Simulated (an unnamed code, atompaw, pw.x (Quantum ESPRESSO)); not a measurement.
**C: does the PAW (atompaw) potential hold in the solid?**

C (Z = 6), PAW, made with atompaw 4.2.0.5 (PBE, scalar-relativistic). Core [He], reference 2s2 2p2. Waves: 2s (bound): rc 1.40 bohr; 2s channel at 2.95 Ry: rc 2.60 bohr; 2p (bound): rc 2.50 bohr; 2p channel at 0.05 Ry: rc 2.60 bohr; 3d channel at 0.05 Ry: rc 2.60 bohr; 3d channel at 1.7 Ry: rc 2.60 bohr. Local part: vpsmatchnc scheme with l = 3 at 0 Ry, radius 2.30 bohr. Core correction: smooth core density matched at 2.35 bohr. Augmentation charge: sinc compensation charge, radius 2.50 bohr; PAW radius 2.60 bohr; waves and projectors: custom polynom gramschmidtortho.

Atomic tests: cutoffs needed: 12 Ry and 25 Ry (the cutoffs (Ry, on a coarse ladder) from which the occupation-weighted sum of valence levels, in a spherical-Bessel basis at the reference potential, stays within 10 and 1 mRy of its value at 400 Ry); ghost test: no extra level below or beside the all-electron valence levels (s, p, d, f tested) (spherical-Bessel basis up to 400 Ry, 20 bohr box); lowest eigenvalue of the overlap operator: 0.80 (s channel).

Crystal test: bcc C in pw.x 7.5, no spin, 18³ k-points, Fermi–Dirac smearing 0.01 Ry, cutoffs 40/400 Ry. The reference is all-electron LAPW (unnamed code) with the same functional, mesh and smearing; V0 and B0 come from Birch–Murnaghan fits to the pressures at five volumes. Errors are pseudo minus all-electron; Δ is the rms difference of the E(V) curves that follow from these fits, minima aligned, over ±6 % about the mean V0. Mesh and smearing are coarse, so the numbers serve the comparison and aren't converged zero-temperature values; the lattice is a test structure that the element need not adopt.

```json
{"V (Å³/atom)": "6.226", "P all-electron (GPa)": "15.56", "P pseudo (GPa)": "10.85"}
{"V (Å³/atom)": "6.390", "P all-electron (GPa)": "9.46", "P pseudo (GPa)": "4.50"}
{"V (Å³/atom)": "6.554", "P all-electron (GPa)": "4.10", "P pseudo (GPa)": "-1.00"}
{"V (Å³/atom)": "6.718", "P all-electron (GPa)": "-0.60", "P pseudo (GPa)": "-5.73"}
{"V (Å³/atom)": "6.882", "P all-electron (GPa)": "-4.71", "P pseudo (GPa)": "-9.79"}
```

All-electron: a0 = 2.375 Å (V0 = 6.70 Å³/atom), B0 = 182.8 GPa.

Pseudopotential: mean pressure error (GPa): -5.00; a0 (Å): 2.354; a0 error (%): -0.87; B0 error (%): +14.0; Δ (meV/atom): 7.3. The largest radius (2.60 bohr) exceeds half the bond length (1.93 bohr), so the spheres overlap, which is one possible source of error among others. This is a poor potential for the solid.

**Question.** At the middle volume, how do free energy and pressure move when the wave cutoff is lowered (ecutrho held at 400 Ry)?

**Answer.**

```csv
cutoff (Ry),shift of F (meV/atom),shift of P (GPa)
18,+61.3,-4.28
24,+11.2,-1.33
32,+0.6,-0.10
```

Input at the middle volume:

```
&control
  calculation='scf', prefix='x', pseudo_dir='./', outdir='./tmp', tstress=.true., disk_io='low'
/
&system
  ibrav=0, nat=1, ntyp=1, ecutwfc=40, ecutrho=400, nbnd=9,
  occupations='smearing', smearing='fd', degauss=0.01
/
&electrons
  conv_thr=1e-09, mixing_beta=0.4, electron_maxstep=70
/
ATOMIC_SPECIES
C 1.0 C.UPF
CELL_PARAMETERS angstrom
  -1.17891406 1.17891406 1.17891406
  1.17891406 -1.17891406 1.17891406
  1.17891406 1.17891406 -1.17891406
ATOMIC_POSITIONS crystal
C 0.0000 0.0000 0.0000
K_POINTS automatic
18 18 18 0 0 0
```

```bash
pw.x < C.scf.in > C.scf.out
```

Lines of the output:

```
Message from routine setup:
     using ibrav=0 with symmetry is DISCOURAGED, use correct ibrav instead
     lattice parameter (alat)  =       3.8587  a.u.
     unit-cell volume          =      44.2286 (a.u.)^3
     number of electrons       =         4.00
     number of Kohn-Sham states=            9
     kinetic-energy cutoff     =      40.0000  Ry
     charge density cutoff     =     400.0000  Ry
     scf convergence threshold =      1.0E-09
     Exchange-correlation= SLA PW PBX PBC
     number of k points=   195  Fermi-Dirac smearing, width (Ry)=  0.0100
     iteration #  1     ecut=    40.00 Ry     beta= 0.40
     total energy              =     -18.28472592 Ry
     estimated scf accuracy    <       0.01122823 Ry
     iteration #  2     ecut=    40.00 Ry     beta= 0.40
     total energy              =     -18.14031434 Ry
     estimated scf accuracy    <       0.00098140 Ry
     iteration #  3     ecut=    40.00 Ry     beta= 0.40
     total energy              =     -18.14264477 Ry
     estimated scf accuracy    <       0.00053007 Ry
     iteration #  4     ecut=    40.00 Ry     beta= 0.40
     total energy              =     -18.13221708 Ry
     estimated scf accuracy    <       0.00046524 Ry
     iteration #  5     ecut=    40.00 Ry     beta= 0.40
     total energy              =     -18.13389429 Ry
     estimated scf accuracy    <       0.00000981 Ry
     iteration #  6     ecut=    40.00 Ry     beta= 0.40
     total energy              =     -18.13388349 Ry
     estimated scf accuracy    <       0.00000016 Ry
     iteration #  7     ecut=    40.00 Ry     beta= 0.40
     the Fermi energy is    12.3196 ev
!    total energy              =     -18.13388598 Ry
     estimated scf accuracy    <          1.5E-10 Ry
     smearing contrib. (-TS)   =      -0.00154779 Ry
     convergence has been achieved in   7 iterations
          total   stress  (Ry/bohr**3)                   (kbar)     P=       -9.96
```

The run at the middle volume (195 k-points, 7 iterations) took about 5.5 s on one core of a shared host (Intel(R) Xeon(R) Platinum 8488C, 192 threads, 1488 GiB, load 98).
